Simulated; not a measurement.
InGaN2 as one 4-atom ordering (P3m1) on the wurtzite lattice, relaxed with r2SCAN. It is trigonal, P3m1 (No. 156); a = 3.359 Å, c = 5.505 Å in the conventional setting, 13.45 Å³ an atom. Ga is surrounded by 4 N at 1.92–2.03 Å; In is surrounded by 4 N at 2.10–2.18 Å; N is surrounded by 1 Ga at 1.92 Å and 3 In at 2.10 Å; N is surrounded by 3 Ga at 2.03 Å and 1 In at 2.18 Å.

The axes x, y and z are those of this cell:
```xyz
4
Lattice="3.3594 0.0000 0.0000 -1.6797 2.9093 0.0000 0.0000 0.0000 5.5048" Properties=species:S:1:pos:R:3 pbc="T T T"
Ga    0.0000    1.9395    0.0133
In    1.6797    0.9698    2.7539
N     0.0000    1.9395    1.9360
N     1.6797    0.9698    4.9302
```

Unstrained: With PBE the gap is 0.354 eV and direct, at Γ. The r2SCAN gap is direct at Γ: 0.669 eV. The HSE06 gap is direct at Γ: 1.411 eV. Meshes: PBE 12×12×6, r2SCAN 12×12×6, HSE06 6×6×4. Strains are changes of length per length, and xy shears are angles. After each strain the atoms were relaxed again with r2SCAN within the symmetry that the strain leaves, so tilts or polar shifts that break it weren't tested; points keep the names that they have in the unstrained zone. Simulation only: spin-unpolarised, and no claim that this is the phase found in nature.

Question: Apply xy shear, engineering strain (angle) +3.59 %. How far does the gap move, against the unstrained cell?

Answer: PBE: the gap goes from 0.354 to 0.268 eV (-0.086 eV); with r2SCAN the top three valence levels at Γ, grouped 2+1 from the top over 312 meV, become 1+1+1 over 397 meV. r2SCAN: the gap goes from 0.669 to 0.582 eV (-0.087 eV). HSE06: the gap goes from 1.411 to 1.327 eV (-0.084 eV). The r2SCAN energy rises by 4.1 meV an atom.

No spin-orbit coupling is included; it can move band edges with weight on the heavy atoms by tenths of an eV.

The meshes of the hybrids are coarse, so their gaps aren't converged to the digits shown.

The splittings at Γ are without spin-orbit coupling, which regroups them where it is of like size or larger.

Wall time of the runs with 4 atoms in the input: PBE band structure, 11 s on 2 threads; PBE single point, 13 s on 4 threads; r2SCAN single point (2 runs), 19 to 31 s each on 2 to 4 threads; PBE relaxation, 56 s on 2 threads; r2SCAN relaxation, 63 s on 2 threads; HSE06 single point (2 runs), 70 s to 2.4 min each on 2 to 4 threads. They ran on Intel Xeon Platinum 8375C (Ice Lake), where recorded. Each time covers all that its run computed. Some hosts were shared, so the times are rough. The program was a development build.
